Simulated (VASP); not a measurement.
A VASP 6.6.1 single-point calculation on CuCl

INCAR

```
SIGMA = 0.01
PREC = Accurate
NSW = 0
LMAXMIX = 4
EDIFF = 1E-7
LDAUTYPE = 2
LDAUL = 2 -1
ISMEAR = 0
MAXMIX = 10
LWAVE = .FALSE.
LDAUJ = 0 0
NELM = 71
GGA = PS
LREAL = .FALSE.
IBRION = -1
LASPH = .TRUE.
LDAUU = 3.0 0
NBANDS = 16
LDAU = .TRUE.
LCHARG = .FALSE.
ISIF = 2
ENCUT = 520
```

KPOINTS

```
KPOINTS created by Atomic Simulation Environment
0
Gamma
8 8 8
0 0 0
```

POSCAR

```
Cu Cl
 1.0000000000000000
    -0.0000000000000000    2.5407719085678253    2.5407719085678253
     2.5407719085678253   -0.0000000000000000    2.5407719085678253
     2.5407719085678253    2.5407719085678253    0.0000000000000000
 Cu  Cl
   1   1
Cartesian
  0.0000000000000000  0.0000000000000000  0.0000000000000000
  2.5407719085678249  2.5407719085678249  2.5407719085678249
```

The recommended PBE PAW datasets give the neutral cell 18 valence electrons.

Command

```
mpirun -np 1 vasp_std
```

Question: Predict the outcome of this run.

Answer: It converged. Results: gap between bands v and c on the k mesh 0.96 eV; least direct gap on the k mesh 2.69 eV; pressure -3.0 GPa. Band v is the last that the valence electrons fill when counted band by band, and c is the next.

OSZICAR

```
N       E                     dE             d eps       ncg     rms          rms(c)
DAV:   1     0.105495543244E+03    0.10550E+03   -0.86958E+03   960   0.145E+03
DAV:   2     0.220141971291E+01   -0.10329E+03   -0.94101E+02  1032   0.264E+02
DAV:   3    -0.589930781807E+01   -0.81007E+01   -0.80059E+01  1176   0.755E+01
DAV:   4    -0.606154394544E+01   -0.16224E+00   -0.16210E+00  1128   0.102E+01
DAV:   5    -0.606686579607E+01   -0.53219E-02   -0.53212E-02  1280   0.207E+00    0.661E+00
DAV:   6    -0.600634625721E+01    0.60520E-01   -0.31486E-01  1224   0.160E+01    0.374E+00
DAV:   7    -0.599853962631E+01    0.78066E-02   -0.14930E-01  1024   0.901E+00    0.211E+00
DAV:   8    -0.599560250298E+01    0.29371E-02   -0.10730E-02  1376   0.316E+00    0.355E-01
DAV:   9    -0.599565281743E+01   -0.50314E-04   -0.15274E-03  1208   0.330E-01    0.765E-02
DAV:  10    -0.599565124520E+01    0.15722E-05   -0.74481E-05  1520   0.143E-01    0.318E-02
DAV:  11    -0.599566592157E+01   -0.14676E-04   -0.21679E-05  1432   0.997E-02    0.305E-02
DAV:  12    -0.599566523160E+01    0.68997E-06   -0.20006E-06  1384   0.362E-02    0.959E-03
DAV:  13    -0.599566527618E+01   -0.44581E-07   -0.95914E-07  1408   0.131E-02
   1 F= -.59956653E+01 E0= -.59956653E+01  d E =-.711620E-17
```

Standard output (part)

```
POSCAR found type information on POSCAR CuCl
 POSCAR found :  2 types and       2 ions
 LDA part: xc-table for (Slater+PW92), standard interpolation
 POSCAR, INCAR and KPOINTS ok, starting setup
 WAVECAR not read
 entering main loop
```

On sound settings PBEsol gives a gap of 0.25 eV on its mesh and a pressure of -3.0 GPa for the intended cell.

Cost: the VASP run behind this (2 atoms in its input) took 15 s (wall time) on one MPI rank of Intel Xeon Platinum 8488C. The host was shared with other jobs, which can slow a run.
